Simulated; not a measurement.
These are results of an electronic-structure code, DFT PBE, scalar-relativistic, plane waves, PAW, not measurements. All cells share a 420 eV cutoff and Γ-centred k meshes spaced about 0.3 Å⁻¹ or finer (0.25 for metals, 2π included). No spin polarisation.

Relaxed forms of Sn₂H₃Br:

Cell 1.

```cif
data_structure
_symmetry_space_group_name_H-M 'Pm'
_symmetry_Int_Tables_number 6
_cell_length_a 5.8094
_cell_length_b 4.8064
_cell_length_c 6.1299
_cell_angle_alpha 90.000
_cell_angle_beta 90.547
_cell_angle_gamma 90.000
_cell_volume 171.15
loop_
_atom_site_label
_atom_site_type_symbol
_atom_site_symmetry_multiplicity
_atom_site_Wyckoff_symbol
_atom_site_fract_x
_atom_site_fract_y
_atom_site_fract_z
_atom_site_occupancy
Sn1 Sn 1 a 0.03346 0.00000 0.94488 1
Sn2 Sn 1 b 0.28369 0.50000 0.00961 1
H1 H 1 a 0.81711 0.00000 0.13628 1
H2 H 1 a 0.90947 0.00000 0.68824 1
H3 H 1 b 0.55883 0.50000 0.90362 1
Br1 Br 1 b 0.38644 0.50000 0.41836 1
```

Cell 2.

```cif
data_structure
_symmetry_space_group_name_H-M 'P3m1'
_symmetry_Int_Tables_number 156
_cell_length_a 4.8195
_cell_length_b 4.8195
_cell_length_c 9.3965
_cell_angle_alpha 90.000
_cell_angle_beta 90.000
_cell_angle_gamma 120.000
_cell_volume 189.02
loop_
_atom_site_label
_atom_site_type_symbol
_atom_site_symmetry_multiplicity
_atom_site_Wyckoff_symbol
_atom_site_fract_x
_atom_site_fract_y
_atom_site_fract_z
_atom_site_occupancy
Sn1 Sn 1 c 0.66667 0.33333 0.11214 1
Sn2 Sn 1 b 0.33333 0.66667 0.03169 1
H1 H 1 c 0.66667 0.33333 0.29785 1
H2 H 1 a 0.00000 0.00000 0.44782 1
H3 H 1 a 0.00000 0.00000 0.52774 1
Br1 Br 1 b 0.33333 0.66667 0.76275 1
```

Cell 3.

```cif
data_structure
_symmetry_space_group_name_H-M 'P-3m1'
_symmetry_Int_Tables_number 164
_cell_length_a 5.2622
_cell_length_b 5.2622
_cell_length_c 5.4000
_cell_angle_alpha 90.000
_cell_angle_beta 90.000
_cell_angle_gamma 120.000
_cell_volume 129.50
loop_
_atom_site_label
_atom_site_type_symbol
_atom_site_symmetry_multiplicity
_atom_site_Wyckoff_symbol
_atom_site_fract_x
_atom_site_fract_y
_atom_site_fract_z
_atom_site_occupancy
Sn1 Sn 2 d 0.66667 0.33333 0.76889 1
H1 H 3 e 0.50000 0.00000 0.00000 1
Br1 Br 1 b 0.00000 0.00000 0.50000 1
```

Their energies and Kohn–Sham gaps, in order of energy:

| row | ΔE (meV/atom) | gap on mesh (eV) |
| --- | --- | --- |
| a | 0 | none |
| b | 91 | 0.84 |
| c | 105 | 1.48 |

Question: Which row belongs to which cell?

Answer: Row a is cell 2, row b is cell 3, row c is cell 1. Counting Br or H atoms around Sn (for each partner element, those within 1.25 times its shortest distance or 1.15 times the sum of covalent radii, where it is the nearest in units of that sum or under 1.3): cell 1 (Pm, 28.5 Å³/atom) has Sn 2; cell 2 (P3m1, 31.5 Å³/atom) has Sn 1 and H–H pairs as short as in free H₂ molecules (shortest 0.75 Å); cell 3 (P-3m1, 21.6 Å³/atom) has Sn 3.

Gaps are read on each cell's k mesh and can be smaller between its points; Kohn–Sham gaps at this level usually fall short of measured ones, and a small gap can close altogether. Weakly bound directions are ill-defined at this level, which has no dispersion term (Pm, P3m1, P-3m1), and this can change margins and order among such cells. The zero gap of P3m1 may come from the functional, which often closes small gaps, or the cell may be a true semimetal. With hydrogen, zero-point motion can shift such differences by 10 meV/atom or more. Cell 2 has imaginary phonons (to 61i cm⁻¹ on its k mesh, which matters in a metal), so it may be a saddle point. A kick in its own cell came back all the same. With atoms moved at random, cell 3 came back. Cell 1 had no clear such test and can be a saddle point.

Wall time of the runs, where recorded: PBE cell relaxation (3 runs, 6 atoms), 38 s to 2 min each on one thread; PBE phonon run, 7.9 min on 3 threads. They ran on Intel Xeon at 2.5 GHz (Skylake/Cascade Lake). Launch command of the longest: `dft run input.yaml --threads 3 --pin off --max-ram 7680MiB --backend cpu --events-out ev --progress --plain --runs-dir out`. This isn't a like-for-like benchmark. The hosts were shared, so the times are rough. The program was a development build.
